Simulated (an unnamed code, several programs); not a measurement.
An ordered 4-atom cell of ZnSiP2 on the wurtzite lattice (P3m1), relaxed with PBE in the unnamed code (plane waves, PAW): space group P3m1 (No. 156), trigonal; a = 3.792 Å, c = 6.286 Å in the conventional setting, 19.57 Å³ an atom. Around Zn lie 4 P at 2.30–2.45 Å; around Si lie 4 P at 2.19–2.38 Å; around P lie 3 Si at 2.38 Å and 1 Zn at 2.45 Å; around P lie 1 Si at 2.19 Å and 3 Zn at 2.30 Å. The cell was then scaled with its shape and fractional coordinates held, which makes it stiffer than a relaxed compression. No spin polarisation. The prototype was imposed, so other structures may be more stable.

| V (Å³/atom) | E (meV/atom) |
| --- | --- |
| 18.393 | 19.53 |
| 18.980 | 4.62 |
| 19.567 | 0.00 |
| 20.741 | 15.11 |

Question: Pass a cubic E = c₀ + c₁u + c₂u² + c₃u³, with u = V − 19.420 Å³, through these points.

Answer: c₀ = 0.28, c₁ = -3.813, c₂ = 13.159, c₃ = -1.3431 (meV and Å³).

Question: Where is the minimum, and what bulk modulus follows?

Answer: dE/du = 0 at u = +0.148, so V₀ = 19.57 Å³. B = V₀ d²E/dV² = 19.57 × (2c₂ + 6c₃u) = 19.57 × 25.123 = 492 meV/Å³, and 1 meV/Å³ is 0.16022 GPa: 79 GPa. A third-order Birch-Murnaghan fit to all five points gives 19.57 Å³ and 78 GPa.

Question: Predict the energy and the pressure at the withheld volume, 20.154 Å³.

Answer: With u = +0.734: E ≈ 4.04 meV and P = −dE/dV ≈ -2.14 GPa. The run gives 3.91 meV and, from its stress, -2.15 GPa.

Run times: 5 of the runs behind this (PBE single point; inputs of 4 atoms) took 2.2 to 2.4 s of wall time each (median 2.3 s), on 2 threads of Arm Neoverse V1. Launch command: `dft run input.yaml --threads 2 --pin off --max-ram 2764MiB --backend cpu --events-out ev --progress --plain --runs-dir out`. The hosts were shared, so the times are rough. The unnamed code was a development build.
